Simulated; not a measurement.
Method: DFT PBE, scalar-relativistic, plane waves, PAW. All cells share a 420 eV cutoff and Γ-centred k meshes spaced at most about 0.3 Å⁻¹ (about 0.25 or finer for metals, 2π included). No spin polarisation.

Each guess is relaxed in cell and atoms at zero pressure, on a coarse mesh first where it starts far from rest and then on a converged one. The steps can't lower the symmetry of the start, but it can rise. Energies are static (0 K, no zero-point motion).

Two unrelaxed guesses for Al3B2As:

Guess 1.

Space group P6/mmm (No. 191). a = 3.612 Å, b = 3.612 Å, c = 8.404 Å, α = 90.00°, β = 90.00°, γ = 120.00°
| atom | site | symmetry | x | y | z |
| --- | --- | --- | --- | --- | --- |
| Al | 2d | -6m2 | 0.3333 | 0.6667 | 0.5000 |
| Al | 1a | 6/mmm | 0.0000 | 0.0000 | 0.0000 |
| B | 2e | 6mm | 0.0000 | 0.0000 | 0.7143 |
| As | 1b | 6/mmm | 0.0000 | 0.0000 | 0.5000 |

Guess 2.

Space group P6/mmm (No. 191). a = 4.791 Å, b = 4.791 Å, c = 4.959 Å, α = 90.00°, β = 90.00°, γ = 120.00°
```json
{"atom": "Al", "site": "3g", "symmetry": "mmm", "x": "0.5000", "y": "0.0000", "z": "0.5000"}
{"atom": "B", "site": "2c", "symmetry": "-6m2", "x": "0.3333", "y": "0.6667", "z": "0.0000"}
{"atom": "As", "site": "1a", "symmetry": "6/mmm", "x": "0.0000", "y": "0.0000", "z": "0.0000"}
```

Question: Do they relax into the same structure? If not, which is lower?

Answer: No. Guess 2 ends lower, by 0.99 eV/atom. Guess 1: P6/mmm at 15.8 Å³/atom → P6/mmm at 26.3 Å³/atom; Guess 2: P6/mmm at 16.4 Å³/atom → P6/mmm at 14.4 Å³/atom. Counting Al or B atoms around As (for each partner element, those within 1.25 times its shortest distance or 1.15 times the sum of covalent radii, where it is the nearest in units of that sum or under 1.3; a plus sign parts groups by distance over the sum of covalent radii; the shortest distance is added where it exceeds 1.18 times the sum of covalent radii), the end of guess 1 has As 2+6 and the end of guess 2 has As 12 from 3.3 Å. End of guess 1. Conventional cell: a = 4.904 Å, c = 7.590 Å. Al on a site of symmetry -6m2 is surrounded by 3 Al at 2.83 Å, 3 As at 2.83 Å and 6 B at 3.38 Å; around B lie 1 As at 1.85 Å, 1 Al at 1.95 Å and 6 Al at 3.38 Å; As has 2 B at 1.85 Å and 6 Al at 2.83 Å; 1 more site not described. End of guess 2. Conventional cell: a = 6.137 Å, c = 2.647 Å. Al has 4 B at 2.21 Å; B has 6 Al at 2.21 Å and 2 B at 2.65 Å; around As lie 2 As at 2.65 Å.

Ends held by symmetry can be saddle points. Neither end is the lowest form computed: that has space group C2 (No. 5) and lies 0.34 eV/atom below the better end. Even the lowest of the cells shown lies +0.42 eV/atom against the elements. Some types were kept out of the candidates beforehand, so the set may lack a known form.
